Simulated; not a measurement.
Level of theory: DFT PBE, scalar-relativistic, plane waves, PAW. All cells share a 420 eV cutoff and Γ-centred k meshes spaced about 0.3 Å⁻¹ or finer (0.25 for metals, 2π included). No spin polarisation.

This relaxed AlGa3N2 cell comes from a structure search over trial cells.

```
CELL_PARAMETERS angstrom
3.22036 0.00000 0.00000
-1.61018 2.78892 0.00000
0.00000 0.00000 9.35713
ATOMIC_POSITIONS crystal
Al 0.33333 0.66667 0.25470
Ga 0.00000 0.00000 0.97737
Ga 0.66667 0.33333 0.52657
Ga 0.00000 0.00000 0.71020
N 0.33333 0.66667 0.05237
N 0.66667 0.33333 0.31579
```

Wave vectors count in units of this cell's reciprocal vectors.

Question: Is it a true minimum?

Answer: No. The phonons on a 3×3×1 q mesh of the computed 6-atom cell go imaginary, to 87i cm⁻¹ at q = (0.33, 0.33, 0.00). (Phonon run: 12×12×4 k mesh, Gaussian smearing of 0.10 eV.) A kick in a repeat of the cell lowered it by 5 meV/atom on a coarse mesh, into Cm, which no converged run confirmed. The optical modes at Γ run from 74 to 681 cm⁻¹. Al has 4 N at 1.89–1.95 Å, 6 Ga at 3.15–3.19 Å and 6 Al at 3.22 Å; Ga on its first site has 3 N at 1.99 Å and 1 Ga at 2.50 Å; around Ga on its second site lie 1 N at 1.97 Å and 3 Ga at 2.53 Å; around N on its first site lie 1 Al at 1.89 Å and 3 Ga at 1.99 Å; 2 more sites not described.

Phonons of metals hang on the k mesh and the smearing.

Wall time of the runs, where recorded: PBE cell relaxation (6 atoms), 2.1 min on one thread; PBE phonon run, 18 min on 3 threads. They ran on Intel Xeon at 2.7 GHz. Launch command of the longer: `dft run input.yaml --threads 3 --pin off --max-ram 7680MiB --backend cpu --events-out ev --progress --plain --runs-dir out`. The times give a sense of scale, and aren't a controlled comparison. The hosts were shared, and the program was a development build.
